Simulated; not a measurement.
A 12-atom cell of Hf3TiO8 built on the cubic fluorite structure (relaxed group Cmmm) at its r2SCAN geometry, run in a PAW code at 3 levels of theory. No spin polarisation. The prototype was imposed, so other structures may be more stable.

The r2SCAN input:
```yaml
crystal:
  lattice:
    - [3.5260978041, -4.9980208686, 0.0]
    - [3.5260978041, 4.9980208686, 0.0]
    - [0.0, 0.0, 3.5426532121]
  atoms:
    - { symbol: Ti, position: [0.0, 0.0, 0.0] }
    - { symbol: O, position: [0.3741962358, 0.6258037642, 0.5] }
    - { symbol: O, position: [0.1199237413, 0.8800762587, 0.5] }
    - { symbol: Hf, position: [0.5, 0.0, 0.5] }
    - { symbol: O, position: [0.8798694889, 0.6333617602, 0.0] }
    - { symbol: O, position: [0.6333617602, 0.8798694889, 0.0] }
    - { symbol: Hf, position: [0.0, 0.5, 0.5] }
    - { symbol: O, position: [0.3666382398, 0.1201305111, 0.0] }
    - { symbol: O, position: [0.1201305111, 0.3666382398, 0.0] }
    - { symbol: Hf, position: [0.5, 0.5, 0.0] }
    - { symbol: O, position: [0.8800762587, 0.1199237413, 0.5] }
    - { symbol: O, position: [0.6258037642, 0.3741962358, 0.5] }
kpoints:
  mp_grid: { grid: [4, 4, 8] }
  band_path:
    path:
      - [0.0, 0.0, 0.0]
      - [-0.5, 0.5, 0.0]
      - [-0.3744321448, 0.6255678552, 0.0]
      - [0.3744321448, 0.3744321448, 0.0]
      - [0.0, 0.0, 0.5]
      - [0.3744321448, 0.3744321448, 0.5]
      - [-0.3744321448, 0.6255678552, 0.5]
      - [-0.5, 0.5, 0.5]
      - [0.0, 0.5, 0.0]
    npoints: 1
hamiltonian:
  xc: r2scan
scf:
  occupations: { method: fixed }
  n_extra_bands: 7
output:
  forces: true
  stress: true
  eigenvalues: true
```

Main results, then, where recorded, the levels near the gap in eV from the Fermi energy (columns number the bands from 0), one row a point of the path (Γ, Y, C₀, Σ₀, Z, A₀, E₀, T, S):
```
Crystal: 12 atoms, lattice volume = 124.868 Å³
Symmetry: 8 space group operations
Space group: Cmmm (ITA 65)
```
```
Basis set: ecut = 500 eV, 3171 PW (Γ)
k-points: 35 of 128
SCF converged after 10 iterations
Free energy (F): -54273.758778 eV
Fermi energy:    14.990362 eV
--- Forces (eV/Å), atoms counted from 1 ---
  atom   1  Ti      0.00000      0.00000      0.00000
  atom   2  O       0.00000    -0.00373      0.00000
  atom   3  O       0.00000      0.00062      0.00000
  atom   4  Hf      0.00000      0.00000      0.00000
  atom   5  O     -0.00074      0.00273      0.00000
  atom   6  O     -0.00074    -0.00273      0.00000
  atom   7  Hf      0.00000      0.00000      0.00000
  atom   8  O       0.00074      0.00273      0.00000
  atom   9  O       0.00074    -0.00273      0.00000
  atom  10  Hf      0.00000      0.00000      0.00000
  atom  11  O       0.00000    -0.00062      0.00000
  atom  12  O       0.00000      0.00373      0.00000
--- Stress (GPa, compression-positive) ---
       -0.025150       0.000000       0.000000
        0.000000       0.032902       0.000000
        0.000000       0.000000      -0.025322
  P = ⅓ Tr σ = -0.0059 GPa (-0.059 kbar)
```
```tsv
band_65	band_66	band_67	band_68	band_69	band_70	band_71
-0.743	-0.724	-0.717	0.000	2.059	2.103	3.671
-0.903	-0.899	-0.807	-0.748	2.256	2.304	3.776
-1.062	-0.987	-0.895	-0.721	2.304	2.318	3.931
-1.062	-0.987	-0.895	-0.721	2.304	2.318	3.931
-0.962	-0.822	-0.275	-0.212	2.180	2.750	3.598
-1.605	-1.544	-0.353	-0.336	2.255	2.400	3.378
-1.605	-1.544	-0.353	-0.336	2.255	2.400	3.378
-1.720	-1.653	-0.008	-0.005	2.196	2.342	3.327
-1.504	-1.440	-1.345	-1.052	2.308	2.350	3.958
```

The r2SCAN gap is direct at Γ: 2.06 eV.

HSE06. Against the first input these blocks differ (the band path and keys that only write files left aside):
```yaml
kpoints:
  mp_grid: { grid: [4, 4, 4] }
hamiltonian:
  xc: hse06
```

```
Basis set: ecut = 420 eV, 2449 PW (Γ)
k-points: 21 of 64
Exchange kernel: α = 0.2500, screened, ω = 0.2079 Å⁻¹, Wigner–Seitz truncation, v(0) = 1037.4156 eV·Å³, q-mesh 4×4×4
hybrid outer 1: dexx = +1.009e-1 eV, tail = 3.34e-3 eV
hybrid outer 2: dexx = +1.495e-5 eV, tail = 4.43e-7 eV, Δε = 9.58e-3 eV, ΔF = 5.47e-3 eV/Å
hybrid outer 3: dexx = +1.380e-8 eV, tail = 1.11e-8 eV, Δε = 1.88e-4 eV, ΔF = 1.20e-4 eV/Å
hybrid SCF converged: 3 outer / 17 inner (+4 warm-up)
Free energy (F): -54221.590053 eV
Fermi energy:    14.398442 eV
--- Forces (eV/Å), atoms counted from 1 ---
  atom   1  Ti      0.00000      0.00000      0.00000
  atom   2  O       0.00000    -0.00872      0.00000
  atom   3  O       0.00000      0.12520      0.00000
  atom   4  Hf      0.00000      0.00000      0.00000
  atom   5  O       0.09166      0.07852      0.00000
  atom   6  O       0.09166    -0.07852      0.00000
  atom   7  Hf      0.00000      0.00000      0.00000
  atom   8  O     -0.09166      0.07852      0.00000
  atom   9  O     -0.09166    -0.07852      0.00000
  atom  10  Hf      0.00000      0.00000      0.00000
  atom  11  O       0.00000    -0.12520      0.00000
  atom  12  O       0.00000      0.00872      0.00000
--- Stress (GPa, compression-positive) ---
       -1.216806       0.000000       0.000000
        0.000000      -1.133820       0.000000
        0.000000       0.000000      -1.217444
  P = ⅓ Tr σ = -1.1894 GPa (-11.894 kbar)
```
```tsv
band_65	band_66	band_67	band_68	band_69	band_70	band_71
-0.835	-0.812	-0.805	-0.040	3.235	3.302	4.744
-0.994	-0.992	-0.918	-0.868	3.440	3.520	4.847
-1.187	-1.110	-0.985	-0.816	3.490	3.533	5.016
-1.187	-1.110	-0.985	-0.816	3.490	3.533	5.016
-1.056	-0.928	-0.368	-0.218	3.379	3.999	4.644
-1.758	-1.689	-0.434	-0.363	3.474	3.620	4.420
-1.758	-1.689	-0.434	-0.363	3.474	3.620	4.420
-1.866	-1.802	-0.095	0.000	3.409	3.558	4.369
-1.624	-1.555	-1.484	-1.143	3.518	3.535	5.037
```

With HSE06 the valence top lies at T and the conduction bottom at Γ, 3.24 eV higher; the smallest vertical gap, at Γ, is 3.28 eV. The mean pressure at these positions is -1.2 GPa, compression counted positive. (The program warns that its thresholds are loose for a hybrid's stress.)

PBE0. Against the first input these blocks differ (the band path and keys that only write files left aside):
```yaml
kpoints:
  mp_grid: { grid: [4, 4, 4] }
hamiltonian:
  xc: pbe0
```

```
Basis set: ecut = 420 eV, 2449 PW (Γ)
k-points: 21 of 64
Exchange kernel: α = 0.2500, full range, Wigner–Seitz truncation, v(0) = 13371.9428 eV·Å³, q-mesh 4×4×4
hybrid outer 1: dexx = +1.305e-1 eV, tail = 3.66e-3 eV
hybrid outer 2: dexx = +2.030e-5 eV, tail = 6.59e-7 eV, Δε = 1.22e-2 eV, ΔF = 1.30e-2 eV/Å
hybrid outer 3: dexx = +1.902e-8 eV, tail = 1.19e-8 eV, Δε = 1.81e-4 eV, ΔF = 3.70e-4 eV/Å
hybrid SCF converged: 3 outer / 17 inner (+4 warm-up)
Free energy (F): -54215.636066 eV
Fermi energy:    14.030746 eV
--- Forces (eV/Å), atoms counted from 1 ---
  atom   1  Ti      0.00000      0.00000      0.00000
  atom   2  O       0.00000    -0.00883      0.00000
  atom   3  O       0.00000      0.13306      0.00000
  atom   4  Hf      0.00000      0.00000      0.00000
  atom   5  O       0.09749      0.08284      0.00000
  atom   6  O       0.09749    -0.08284      0.00000
  atom   7  Hf      0.00000      0.00000      0.00000
  atom   8  O     -0.09749      0.08284      0.00000
  atom   9  O     -0.09749    -0.08284      0.00000
  atom  10  Hf      0.00000      0.00000      0.00000
  atom  11  O       0.00000    -0.13306      0.00000
  atom  12  O       0.00000      0.00883      0.00000
--- Stress (GPa, compression-positive) ---
       -1.134795       0.000000       0.000000
        0.000000      -1.050550       0.000000
        0.000000       0.000000      -1.134442
  P = ⅓ Tr σ = -1.1066 GPa (-11.066 kbar)
```
```tsv
band_65	band_66	band_67	band_68	band_69	band_70	band_71
-0.845	-0.822	-0.814	-0.044	3.973	4.040	5.484
-1.015	-1.008	-0.937	-0.887	4.184	4.266	5.588
-1.209	-1.130	-1.004	-0.834	4.235	4.279	5.759
-1.209	-1.130	-1.004	-0.834	4.235	4.279	5.759
-1.076	-0.952	-0.380	-0.221	4.123	4.753	5.385
-1.787	-1.719	-0.447	-0.367	4.219	4.367	5.159
-1.787	-1.719	-0.447	-0.367	4.219	4.367	5.159
-1.900	-1.834	-0.104	0.000	4.152	4.303	5.107
-1.644	-1.574	-1.507	-1.161	4.263	4.280	5.781
```

PBE0 gives an indirect gap of 3.97 eV, from T to Γ; the least direct gap is 4.02 eV at Γ. The mean pressure at these positions is -1.1 GPa, compression counted positive. The stress of a hybrid is loosely converged here.

The hybrids run on coarser meshes, which limits their stresses and small splittings of levels.

Totals of different functionals can't be compared.

Spin-orbit coupling is left out, which matters wherever the heavy atoms make up the band edges.

The meshes of the hybrids are coarse, so their gaps aren't converged to the digits shown.

Wall time of the runs with 12 atoms in the input: r2SCAN single point, 12 s; PBE band structure, 13 s; PBE relaxation, 14 s; r2SCAN relaxation, 15 s; HSE06 single point, 1.8 min; PBE0 single point, 3 min. They ran on one NVIDIA H100 GPU, with 2 threads of AMD EPYC 7R13 (Zen 3). Each time covers all that its run computed. The hosts were shared, and the program was a development build.
